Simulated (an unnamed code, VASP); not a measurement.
**Cross-check of AlGaP2 (generalised stacking fault on (111) (glide set) of a GaP-AlP solid solution) between VASP and the unnamed code**

Wanted: the spread between two codes on one cell, functional and k mesh. The cell is taken from a series of runs on this material, whose earlier steps may have relaxed, scaled, displaced or heated it; both programs get it as it stands.

Program: the unnamed code. Level of theory: plane waves, with VASP 6.6.1 beside it; revPBE. Results are calculated unless marked as measured.

## 1. Set-up

The cell holds 72 atoms: 18 Al, 36 P and 18 Ga. Its edges and angles: a = 6.683 Å, b = 11.576 Å, c = 19.136 Å, α = 90.0°, β = 86.7°, γ = 90.0°. As first built, before any earlier steps moved the atoms or strained the cell (in the runner's words): zinc-blende GaP (a = 5.4569 A), cell with z along [111], 1 x 3 x 2 periods; the third cell vector is tilted by 0.167 of 1/2[11-2] and lengthened by 0.2 A, so the cell holds one fault (glide set); displaced by a Gaussian of 0.01 A; 18 of 36 Ga sites given to Al at random (lattice constant by Vegard's rule between GaP and AlP). The structure's axis is c.

## 2. VASP: single point, revPBE

With cell and atoms fixed, the geometry can't cause a difference; cores, projectors, grids and the points listed under the comparison can.

Lines of VASP's logs that name or quote its potential files are left out.

Contents of INCAR:

```
SYSTEM = AlGaP2
PREC = Accurate
ENCUT = 500
EDIFF = 1E-06
NELM = 120
ISMEAR = 0
SIGMA = 0.025
LREAL = Auto
ALGO = Normal
GGA = RE
NBANDS = 284
LORBIT = 11
LWAVE = .FALSE.
LCHARG = .FALSE.
ISIF = 2
LASPH = .TRUE.
GGA_COMPAT = .FALSE.
EFERMI = MIDGAP
```

Contents of POSCAR:

```
AlGaP2
1.0
    6.6833100000      0.0000000000      0.0000000000
    0.0000000000     11.5758300000      0.0000000000
    1.1139100000      0.0000000000     19.1032600000
Al P Ga
18 36 18
Direct
    0.4964600000      0.1646900000      0.0197000000
    0.3033200000      0.0002600000      0.1853300000
    0.4958400000      0.5002500000      0.0199300000
    0.9978200000      0.3329200000      0.0212000000
    0.6081500000      0.3335400000      0.3498300000
    0.7216100000      0.1657700000      0.6797200000
    0.2204300000      0.9997900000      0.6800100000
    0.8036400000      0.8340000000      0.1855300000
    0.2999400000      0.6665600000      0.1848700000
    0.6124900000      0.6667700000      0.3508800000
    0.4128600000      0.4999700000      0.5159500000
    0.7194100000      0.4990800000      0.6809400000
    0.9141000000      0.3339400000      0.5150200000
    0.2203500000      0.3350300000      0.6796800000
    0.0243000000      0.1675100000      0.8453900000
    0.1051600000      0.8313900000      0.3507900000
    0.4119100000      0.8320700000      0.5154900000
    0.0288000000      0.8348600000      0.8441300000
    0.4792900000      0.1667900000      0.1437800000
    0.7844500000      0.1684100000      0.3094700000
    0.9718900000      0.9999400000      0.1452900000
    0.2809900000      0.9999200000      0.3089700000
    0.5875200000      0.9981900000      0.4750800000
    0.4758100000      0.5001900000      0.1441200000
    0.7819400000      0.4990700000      0.3082100000
    0.9746000000      0.3325000000      0.1441900000
    0.2823700000      0.3330400000      0.3097400000
    0.5905800000      0.3338300000      0.4733500000
    0.0878300000      0.1658900000      0.4731600000
    0.3924800000      0.1671300000      0.6388100000
    0.6974700000      0.1681200000      0.8043200000
    0.8922200000      0.0003800000      0.6379500000
    0.1993900000      0.9996400000      0.8030900000
    0.5056600000      0.9991300000      0.9693000000
    0.4758000000      0.8322700000      0.1445200000
    0.7810000000      0.8336600000      0.3098000000
    0.9763800000      0.6676900000      0.1443800000
    0.2826800000      0.6655200000      0.3099600000
    0.5879700000      0.6669500000      0.4743400000
    0.0879500000      0.4998800000      0.4754500000
    0.3934800000      0.5002400000      0.6390900000
    0.6984700000      0.5003300000      0.8038400000
    0.8942900000      0.3328000000      0.6399800000
    0.2007500000      0.3329500000      0.8058100000
    0.5081900000      0.3320100000      0.9689400000
    0.0044200000      0.1675100000      0.9684800000
    0.0874000000      0.8343300000      0.4735900000
    0.3918600000      0.8338100000      0.6392800000
    0.6973700000      0.8353400000      0.8037500000
    0.8942600000      0.6663100000      0.6391000000
    0.1973700000      0.6661800000      0.8038000000
    0.5061300000      0.6669300000      0.9682500000
    0.0040600000      0.4992200000      0.9710400000
    0.0047100000      0.8330100000      0.9696400000
    0.8010200000      0.1670700000      0.1856700000
    0.9976000000      0.0008600000      0.0202000000
    0.6066300000      0.0005700000      0.3510900000
    0.8006000000      0.4992900000      0.1855400000
    0.3020900000      0.3334600000      0.1851100000
    0.1091500000      0.1651800000      0.3497200000
    0.4118800000      0.1669800000      0.5150500000
    0.9141000000      0.9989800000      0.5155100000
    0.5270300000      0.0002900000      0.8455600000
    0.4963600000      0.8322700000      0.0207500000
    0.9965400000      0.6670800000      0.0211000000
    0.1100000000      0.4993000000      0.3495300000
    0.5247600000      0.3315000000      0.8458100000
    0.7179900000      0.8326200000      0.6808400000
    0.9112600000      0.6674100000      0.5157900000
    0.2216700000      0.6659700000      0.6786500000
    0.5266200000      0.6663400000      0.8450400000
    0.0269800000      0.5002500000      0.8460600000
```

Contents of KPOINTS:

```
Automatic mesh
0
Gamma
5 3 2
0 0 0
```

The projector-augmented-wave data sets are Al, P and Ga_d (PBE family, release 64).

Started as:

```
> export OMP_NUM_THREADS=3
> mpirun -np 1 vasp_std
```

Numbers of over 12 decimals in the logs are rounded to 6 here.

The log of the run:

```text
[banner, memory and clock lines left out]
running    1 mpi-ranks, on    1 nodes
[...]
Offloading initialized ...    1 GPUs detected
[...]
|                                                                             |
|               ----> ADVICE to this user running VASP <----                  |
|                                                                             |
|     You enforced a specific xc type in the INCAR file but a different       |
|     [... a line on the potential file left out ...]
|     I HOPE YOU KNOW WHAT YOU ARE DOING!                                     |
|                                                                             |

 LDA part: xc-table for (Slater+PW92), standard interpolation
 POSCAR, INCAR and KPOINTS ok, starting setup
[...]
entering main loop
       N       E                     dE             d eps       ncg     rms          rms(c)
DAV:   1     0.515247647851E+04    0.51525E+04   -0.16903E+05  9088   0.191E+03
DAV:   2     0.836518880084E+03   -0.43160E+04   -0.41910E+04  9776   0.530E+02
DAV:   3    -0.207530404006E+03   -0.10440E+04   -0.96185E+03 11568   0.198E+02
DAV:   4    -0.329118413191E+03   -0.12159E+03   -0.11968E+03 11928   0.624E+01
[...]
DAV:  17    -0.324267861290E+03   -0.14902E-04   -0.11325E-04 11280   0.375E-02    0.132E-02
DAV:  18    -0.324267861321E+03   -0.31290E-07   -0.14312E-05  9992   0.191E-02    0.385E-03
DAV:  19    -0.324267861754E+03   -0.43269E-06   -0.96655E-06  7224   0.779E-03
   1 F= -.32426786E+03 E0= -.32426786E+03  d E =-.149416E-51
```

Parts of OUTCAR (step 2):

```text
 POSITION                                       TOTAL-FORCE (eV/Angst)
 -----------------------------------------------------------------------------------
      3.33994      1.90642      0.37633        -0.010053      0.305437      1.356389
      2.23362      0.00301      3.54041        -0.061924      0.019379     -0.070760
      3.33605      5.79081      0.38073        -0.041561     -0.133860      1.146398
      6.69236      3.85383      0.40499        -0.005991     -0.161875      1.305423
      4.45413      3.86100      6.68289         0.057370      0.007174      0.124925
      5.57989      1.91893     12.98487        -0.219104      0.080357      0.174483
      2.23067     11.57340     12.99041        -0.191285      0.110125     -0.022500
      5.57764      9.65424      3.54423        -0.146653     -0.138294      0.124591
      2.21052      7.71599      3.53162         0.206492     -0.058593      0.251267
      4.48431      7.71842      6.70295        -0.195605     -0.105993     -0.026609
      3.33399      5.78757      9.85633         0.197651     -0.048818     -0.106400
      5.56655      5.77727     13.00817         0.061366      0.100300     -0.063263
      6.68290      3.86563      9.83856         0.108051     -0.177746      0.197511
      2.22977      3.87825     12.98410         0.007762     -0.193001      0.437784
[...]
-----------------------------------------------------------------------------------
    total drift:                                0.003361     -0.000760      0.006013

  FREE ENERGIE OF THE ION-ELECTRON SYSTEM (eV)
  ---------------------------------------------------
  free  energy   TOTEN  =      -324.2678617539 eV

  energy  without entropy=     -324.2678617539  energy(sigma->0) =     -324.26786175

[... 1 further part left out ...]
```

The run ends at a pressure of 4.44 GPa, with forces up to 1.6 eV/Å.

## 3. The unnamed code: single point, revPBE

The unnamed code runs on its default PAW (the set named soft_2) files.

The same cell, functional, mesh and smearing now go to the unnamed code, which takes its cutoff from its data sets.

Contents of input.yaml:

```yaml
crystal:
  lattice:
    - [6.68331, 0.0, 0.0]
    - [0.0, 11.57583, 0.0]
    - [1.11391, 0.0, 19.10326]
  atoms:
    - { symbol: Al, position: [0.49646, 0.16469, 0.0197] }
    - { symbol: P, position: [0.47929, 0.16679, 0.14378] }
    - { symbol: Ga, position: [0.80102, 0.16707, 0.18567] }
    - { symbol: P, position: [0.78445, 0.16841, 0.30947] }
    - { symbol: Ga, position: [0.9976, 0.00086, 0.0202] }
    - { symbol: P, position: [0.97189, 0.99994, 0.14529] }
    - { symbol: Al, position: [0.30332, 0.00026, 0.18533] }
    - { symbol: P, position: [0.28099, 0.99992, 0.30897] }
    - { symbol: Ga, position: [0.60663, 0.00057, 0.35109] }
    - { symbol: P, position: [0.58752, 0.99819, 0.47508] }
    - { symbol: Al, position: [0.49584, 0.50025, 0.01993] }
    - { symbol: P, position: [0.47581, 0.50019, 0.14412] }
    - { symbol: Ga, position: [0.8006, 0.49929, 0.18554] }
    - { symbol: P, position: [0.78194, 0.49907, 0.30821] }
    - { symbol: Al, position: [0.99782, 0.33292, 0.0212] }
    - { symbol: P, position: [0.9746, 0.3325, 0.14419] }
    - { symbol: Ga, position: [0.30209, 0.33346, 0.18511] }
    - { symbol: P, position: [0.28237, 0.33304, 0.30974] }
    - { symbol: Al, position: [0.60815, 0.33354, 0.34983] }
    - { symbol: P, position: [0.59058, 0.33383, 0.47335] }
    - { symbol: Ga, position: [0.10915, 0.16518, 0.34972] }
    - { symbol: P, position: [0.08783, 0.16589, 0.47316] }
    - { symbol: Ga, position: [0.41188, 0.16698, 0.51505] }
    - { symbol: P, position: [0.39248, 0.16713, 0.63881] }
    - { symbol: Al, position: [0.72161, 0.16577, 0.67972] }
    - { symbol: P, position: [0.69747, 0.16812, 0.80432] }
    - { symbol: Ga, position: [0.9141, 0.99898, 0.51551] }
    - { symbol: P, position: [0.89222, 0.00038, 0.63795] }
    - { symbol: Al, position: [0.22043, 0.99979, 0.68001] }
    - { symbol: P, position: [0.19939, 0.99964, 0.80309] }
    - { symbol: Ga, position: [0.52703, 0.00029, 0.84556] }
    - { symbol: P, position: [0.50566, 0.99913, 0.9693] }
    - { symbol: Ga, position: [0.49636, 0.83227, 0.02075] }
    - { symbol: P, position: [0.4758, 0.83227, 0.14452] }
    - { symbol: Al, position: [0.80364, 0.834, 0.18553] }
    - { symbol: P, position: [0.781, 0.83366, 0.3098] }
    - { symbol: Ga, position: [0.99654, 0.66708, 0.0211] }
    - { symbol: P, position: [0.97638, 0.66769, 0.14438] }
    - { symbol: Al, position: [0.29994, 0.66656, 0.18487] }
    - { symbol: P, position: [0.28268, 0.66552, 0.30996] }
    - { symbol: Al, position: [0.61249, 0.66677, 0.35088] }
    - { symbol: P, position: [0.58797, 0.66695, 0.47434] }
    - { symbol: Ga, position: [0.11, 0.4993, 0.34953] }
    - { symbol: P, position: [0.08795, 0.49988, 0.47545] }
    - { symbol: Al, position: [0.41286, 0.49997, 0.51595] }
    - { symbol: P, position: [0.39348, 0.50024, 0.63909] }
    - { symbol: Al, position: [0.71941, 0.49908, 0.68094] }
    - { symbol: P, position: [0.69847, 0.50033, 0.80384] }
    - { symbol: Al, position: [0.9141, 0.33394, 0.51502] }
    - { symbol: P, position: [0.89429, 0.3328, 0.63998] }
    - { symbol: Al, position: [0.22035, 0.33503, 0.67968] }
    - { symbol: P, position: [0.20075, 0.33295, 0.80581] }
    - { symbol: Ga, position: [0.52476, 0.3315, 0.84581] }
    - { symbol: P, position: [0.50819, 0.33201, 0.96894] }
    - { symbol: Al, position: [0.0243, 0.16751, 0.84539] }
    - { symbol: P, position: [0.00442, 0.16751, 0.96848] }
    - { symbol: Al, position: [0.10516, 0.83139, 0.35079] }
    - { symbol: P, position: [0.0874, 0.83433, 0.47359] }
    - { symbol: Al, position: [0.41191, 0.83207, 0.51549] }
    - { symbol: P, position: [0.39186, 0.83381, 0.63928] }
    - { symbol: Ga, position: [0.71799, 0.83262, 0.68084] }
    - { symbol: P, position: [0.69737, 0.83534, 0.80375] }
    - { symbol: Ga, position: [0.91126, 0.66741, 0.51579] }
    - { symbol: P, position: [0.89426, 0.66631, 0.6391] }
    - { symbol: Ga, position: [0.22167, 0.66597, 0.67865] }
    - { symbol: P, position: [0.19737, 0.66618, 0.8038] }
    - { symbol: Ga, position: [0.52662, 0.66634, 0.84504] }
    - { symbol: P, position: [0.50613, 0.66693, 0.96825] }
    - { symbol: Ga, position: [0.02698, 0.50025, 0.84606] }
    - { symbol: P, position: [0.00406, 0.49922, 0.97104] }
    - { symbol: Al, position: [0.0288, 0.83486, 0.84413] }
    - { symbol: P, position: [0.00471, 0.83301, 0.96964] }
kpoints:
  mp_grid: { grid: [5, 3, 2] }
hamiltonian:
  xc: revpbe
scf:
  occupations: { method: gaussian, width: 0.025 }
output:
  forces: true
  stress: true
  populations: true
  dos:
    method: { smearing: { sigma: 0.08 } }
    de: 0.1
    projected: { site_lists: { Al: [Al], Ga: [Ga], P: [P] } }
  eigenvalues: true
```

Started as:

```
> dft run input.yaml --threads 4 --pin off --max-ram 8192MiB --backend cpu --events-out ev --progress --plain --runs-dir out
```

The log of the run:

```text
Engine: dft, aarch64-unknown-linux-gnu
Pseudopotentials: kind: paw
Pseudopotential: Al, paw, valence charge 3, recommended cutoff 420 eV (normal), Al.paw
Pseudopotential: P, paw, valence charge 5, recommended cutoff 420 eV (normal), P.paw
Pseudopotential: Ga, paw, valence charge 13, recommended cutoff 420 eV (normal), Ga.paw
Functional definition: revPBE
  parameter kappa = 1.245
  parameter beta = 0.066725
  exchange = pbe_x(kappa = kappa, mu = beta*pi^2/3)
  correlation = pbe_c(beta = beta)
Crystal: 72 atoms, lattice volume = 1477.921 Å³
Basis set: ecut = 420 eV, 28931 PW (Γ), exchange–correlation on 90×160×256 points (8 copies of the dense FFT grid, shifted against one another)
Bands: 306, of which v1, the nominal top of the filled ones, is band 234 counted from 1 (233 counted from 0)
Symmetry: 1 space group operations
Space group: P1 (ITA 1), of the structure as read, at distance tolerance 1.1e-4 Å
k-points: 16 of 30 (time reversal used)
Non-local potential: Al, projectors of the file, l = 0: 2, l = 1: 2, l = 2: 1
Non-local potential: P, projectors of the file, l = 0: 2, l = 1: 2, l = 2: 2
Non-local potential: Ga, projectors of the file, l = 0: 2, l = 1: 2, l = 2: 3, l = 3: 1
PAW form: soft (Blöchl's): semilocal exchange-correlation on the pseudo side does not see the compensation charge
PAW frozen core: Al, regenerated for the run's functional, and the local potential with it (the file was generated under x = pbe(κ = 0.804, μ = 0.219515), c = pbe(β = 0.066725))
PAW frozen core: P, regenerated for the run's functional, and the local potential with it (the file was generated under x = pbe(κ = 0.804, μ = 0.219515), c = pbe(β = 0.066725))
PAW frozen core: Ga, regenerated for the run's functional, and the local potential with it (the file was generated under x = pbe(κ = 0.804, μ = 0.219515), c = pbe(β = 0.066725))
PAW one-centre angular grid: Al, 110 points (default); XC on 64 Gauss nodes
PAW one-centre angular grid: P, 110 points (default); XC on 64 Gauss nodes
PAW one-centre angular grid: Ga, 590 points (default); XC on 64 Gauss nodes
Initial density: superposition of atomic densities (neutral atoms: chi_scale 0, normalization atom), corrected by the library's trained network
Initial wavefunctions: pseudopotential atomic-orbital guess
Functional: x = revpbe(κ = 1.245, μ = 0.219515), c = pbe(β = 0.066725)
SCF iter   1: F=—  HF=-105197.951050 eV  |F-HF|=—  |Δ(HF+E_count)|=         —  Δρ=2.29e-3  dr2=2.47e-1  ethr=1.77e-3  ⟨swp⟩=8.0  Hψ=22758  notcnv=0  defer=432
preconditioner: auto → Resta (q_TF=auto, 2.252 Å⁻¹)  ε∞=3.9  [insulator: Δε(μ)=0.651 eV  Ē_g=12.208 eV  σ=0.025 eV  W_gap=1.00  n_scr=294 (ndim 8)  ℏωp=20.9 eV  f_vac=0.000  D(μ)=0.00/eV (n_scr^D=0)  ε∞_Penn≈3.9]
SCF iter   2: F=—  HF=-105197.923750 eV  |F-HF|=—  |Δ(HF+E_count)|=   2.73e-2  Δρ=1.07e-3  dr2=2.36e-2  ethr=5.29e-5  ⟨swp⟩=3.1  Hψ=8515  notcnv=0  defer=1057
SCF iter   3: F=—  HF=-105197.921771 eV  |F-HF|=—  |Δ(HF+E_count)|=   1.98e-3  Δρ=5.49e-4  dr2=5.64e-3  ethr=5.04e-6  ⟨swp⟩=2.1  Hψ=6125  notcnv=0  defer=1057
SCF iter   4: F=—  HF=-105197.922026 eV  |F-HF|=—  |Δ(HF+E_count)|=   2.55e-4  Δρ=1.17e-4  dr2=4.90e-4  ethr=1.21e-6  ⟨swp⟩=2.0  Hψ=6094  notcnv=0  defer=1057
SCF iter   5: F=—  HF=-105197.922127 eV  |F-HF|=—  |Δ(HF+E_count)|=   1.01e-4  Δρ=4.80e-5  dr2=1.02e-4  ethr=1.05e-7  ⟨swp⟩=2.9  Hψ=7516  notcnv=0  defer=1057
SCF iter   6: F=—  HF=-105197.922157 eV  |F-HF|=—  |Δ(HF+E_count)|=   3.04e-5  Δρ=2.02e-5  dr2=1.30e-5  ethr=2.18e-8  ⟨swp⟩=2.2  Hψ=7524  notcnv=0  defer=1057
SCF iter   7: F=—  HF=-105197.922194 eV  |F-HF|=—  |Δ(HF+E_count)|=   3.71e-5  Δρ=9.12e-6  dr2=1.67e-6  ethr=2.77e-9  ⟨swp⟩=3.0  Hψ=8955  notcnv=0  defer=1057
SCF iter   8: F=—  HF=-105197.922196 eV  |F-HF|=—  |Δ(HF+E_count)|=   1.59e-6  Δρ=3.07e-6  dr2=2.66e-7  ethr=3.58e-10  ⟨swp⟩=2.7  Hψ=7601  notcnv=0  defer=1057
SCF iter   9: F=-105197.922196 eV  HF=-105197.922196 eV  |F-HF|=1.79e-8  |Δ(HF+E_count)|=   2.31e-7  Δρ=1.46e-6  dr2=4.99e-8  ethr=2.14e-11  ⟨swp⟩=15.0  Hψ=31571  notcnv=0
SCF 1 converged in 9 iterations: F = -105197.922196 eV  dr2 = 4.99e-8
  greatest PAW one-centre occupation: 0.995 electrons in one spin orbital (limit 2), on the Ga atom at site 32 (counted from 0), in its partial waves of l = 2
SCF converged after 9 iterations
Free energy (F): -105197.922196 eV
Harris-Foulkes:  -105197.922196 eV  (|F-HF|=1.79e-8)
Internal energy: -105197.922196 eV  (E = F + TS)
E sigma→0 (E₀):  -105197.922196 eV
Fermi energy:    7.386450 eV
--- Per-component energies (eV) ---
  E_band       = -1138.328037
  E_kinetic    = 5046.082859
  E_local      = -48316.509385  (includes V_loc(G=0)·N_el)
  E_nonlocal   = 9043.003772
  E_hartree    = 22283.016005
  E_xc         = -4186.635013
  E_vxc        = -3758.531023  (∫ρ·V_xc dr)
  E_paw        = -64902.514385  (= ΣΔE_a)
[...]
k-point 2: bands = [... 230 lower, 5.6846, 5.8405, 6.8948, 7.0975, 7.8879, 8.1308, 8.4609, 8.5795, ... 68 higher]
  k-point 15: bands = [... 230 lower, 5.6448, 5.7271, 5.8681, 6.1116, 7.7862, 8.0070, 8.0958, 8.1571, ... 68 higher]
--- Löwdin populations: 72 sites ---
  site symbol       q [e]
     0     Al      2.5167
     1      P      5.1819
     2     Ga     12.9250
     3      P      5.0969
     4     Ga     12.8465
     5      P      5.1880
     6     Al      2.5893
     7      P      5.1782
     8     Ga     12.9249
     9      P      5.0964
    10     Al      2.5160
    11      P      5.1817
    12     Ga     12.9179
    13      P      5.1804
    14     Al      2.5222
    15      P      5.0985
    16     Ga     12.9191
    17      P      5.0971
    18     Al      2.5975
    19      P      5.2701
    20     Ga     12.9327
    21      P      5.0944
    22     Ga     12.9275
    23      P      5.2651
[...]
64     Ga     12.9296
    65      P      5.0984
    66     Ga     12.9133
    67      P      5.2192
    68     Ga     12.9104
    69      P      5.2269
    70     Al      2.5857
    71      P      5.1802
  spilling = 0.004593 (of n_electrons = 468.000000)
```

It took 10 min on 4 threads of Arm Neoverse V2, shared host; peak memory 5.9 GiB.

## 4. Comparison

Known differences besides the potentials themselves: the cutoff is 420 eV in the unnamed code and 500 eV in VASP (PREC = Accurate, projectors in real space); the unnamed code makes its cores anew for this functional, VASP keeps those of its PBE data sets. Total energies have different zeros and are not compared.

The two programs side by side:

| quantity | unnamed code | VASP | difference |
| --- | --- | --- | --- |
| pressure (GPa) | 4.62 | 4.44 | +0.18 |
| gap on the k mesh (eV) | 0.530 | 0.530 | -0.001 |

Forces on 9 of the 72 atoms, those with the largest forces and the largest differences (eV/Å; atoms numbered as in POSCAR):

```
atom        unnamed x, y, z           VASP x, y, z
 Al1   -0.011, 0.309, 1.371   -0.010, 0.305, 1.356
 Al4  -0.005, -0.164, 1.314  -0.006, -0.162, 1.305
 P34  0.030, -0.369, -1.310  0.033, -0.372, -1.285
 P46  0.047, -0.224, -1.166  0.046, -0.232, -1.153
 P53   0.040, 0.382, -1.436   0.041, 0.383, -1.415
 P54   0.047, 0.168, -1.603   0.052, 0.166, -1.583
Ga56  -0.019, -0.107, 1.332  -0.019, -0.106, 1.304
Ga64   -0.020, 0.055, 1.099   -0.020, 0.054, 1.070
Ga65   0.004, -0.034, 1.176   0.004, -0.033, 1.149
```

The forces differ by 6.2 meV/Å r.m.s., which is 1.8 % of the r.m.s. force of 0.335 eV/Å (both taken over all components). A gap on the mesh is an upper bound, since the band edges may lie between its points.

## 5. Results

* r.m.s. force difference (single point, revPBE): 1.8 % of the r.m.s. force

What this shows: The r.m.s. force difference is 1.8 % of the r.m.s. force (single point, revPBE), within the 3 % picked in this series as the mark of a large difference. How closely two codes agree says nothing of how well the functional describes the real material.

[Lines on the potential files, build, host, timing and source positions are cut from VASP's logs without a mark.]

[Logs are printed without paths, hosts, clocks, repeated set-up lines and the standing remarks that a program may print on its own settings, such as how far it seeks lower states.]

[Hosts, paths, dates, database ids (printed as entryN), source tags and the programs' standing remarks are cut or masked in the printed files.]

[VASP runs that did not converge can be left out without a line of their own.]
